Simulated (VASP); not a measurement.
# VASP 6.6.1 run: GaP

INCAR

```
LASPH = .TRUE.
SIGMA = 0.01
LREAL = .TRUE.
ENCUT = 520
LWAVE = .FALSE.
ISIF = 2
NSW = 0
NELM = 120
ISMEAR = 1
NBANDS = 16
GGA = PS
EDIFF = 1E-7
PREC = Accurate
IBRION = -1
LCHARG = .FALSE.
```

KPOINTS

```
KPOINTS created by Atomic Simulation Environment
0
Gamma
6 6 6
0 0 0
```

POSCAR

```
Ga P
 1.0000000000000000
     3.2023999999999999   -0.0510000000000000    0.0162000000000000
    -0.0510000000000000    3.2658000000000000    0.0767000000000000
     0.0162000000000000    0.0767000000000000    3.2755000000000001
 Ga  P
   1   1
Cartesian
  3.1578984599999997  0.0775004700000000  3.2883354300000001
  1.6915231199999998  1.6217051400000000  1.7621304000000002
```

The recommended PBE PAW datasets give the neutral cell 18 valence electrons.

Command

```
mpirun -np 1 vasp_std
```

Problem. Predict the outcome of this run.

Solution. It converged. Results: gap between bands v and c on the k mesh -3.13 eV (bands overlap: a metal); least direct gap on the k mesh 0.18 eV; pressure -4.8 GPa; largest force 0.12 eV/Å. Band v is the last that the valence electrons fill when counted band by band, and c is the next.

OSZICAR

```
N       E                     dE             d eps       ncg     rms          rms(c)
DAV:   1     0.753497433738E+02    0.75350E+02   -0.89663E+03  3808   0.173E+03
DAV:   2    -0.331807831413E+01   -0.78668E+02   -0.75196E+02  4088   0.311E+02
DAV:   3    -0.856939238973E+01   -0.52513E+01   -0.51933E+01  4520   0.604E+01
DAV:   4    -0.864022312605E+01   -0.70831E-01   -0.70814E-01  4328   0.725E+00
DAV:   5    -0.864142404341E+01   -0.12009E-02   -0.12009E-02  4672   0.899E-01    0.311E+00
DAV:   6    -0.855606591966E+01    0.85358E-01   -0.13452E-01  4832   0.764E+00    0.177E+00
DAV:   7    -0.854500642038E+01    0.11059E-01   -0.16686E-02  5408   0.114E+00    0.669E-01
DAV:   8    -0.854278787778E+01    0.22185E-02   -0.26289E-03  4336   0.476E-01    0.499E-02
DAV:   9    -0.854277758203E+01    0.10296E-04   -0.94015E-05  5384   0.945E-02    0.354E-02
DAV:  10    -0.854277852270E+01   -0.94067E-06   -0.10536E-05  4776   0.255E-02    0.838E-03
DAV:  11    -0.854277871506E+01   -0.19237E-06   -0.17084E-06  4432   0.113E-02    0.384E-03
DAV:  12    -0.854277892091E+01   -0.20585E-06   -0.96155E-08  3176   0.363E-03    0.656E-04
DAV:  13    -0.854277889309E+01    0.27823E-07   -0.17842E-08  2336   0.162E-03
   1 F= -.85427789E+01 E0= -.85427736E+01  d E =-.157402E-04
```

On sound settings PBEsol gives a gap of -3.13 eV on its mesh and a pressure of -4.7 GPa for the intended cell.

Cost: the VASP run behind this (2 atoms in its input) took 19 s of wall time on one MPI rank of Intel Xeon 6975P-C. The host was shared with other jobs.
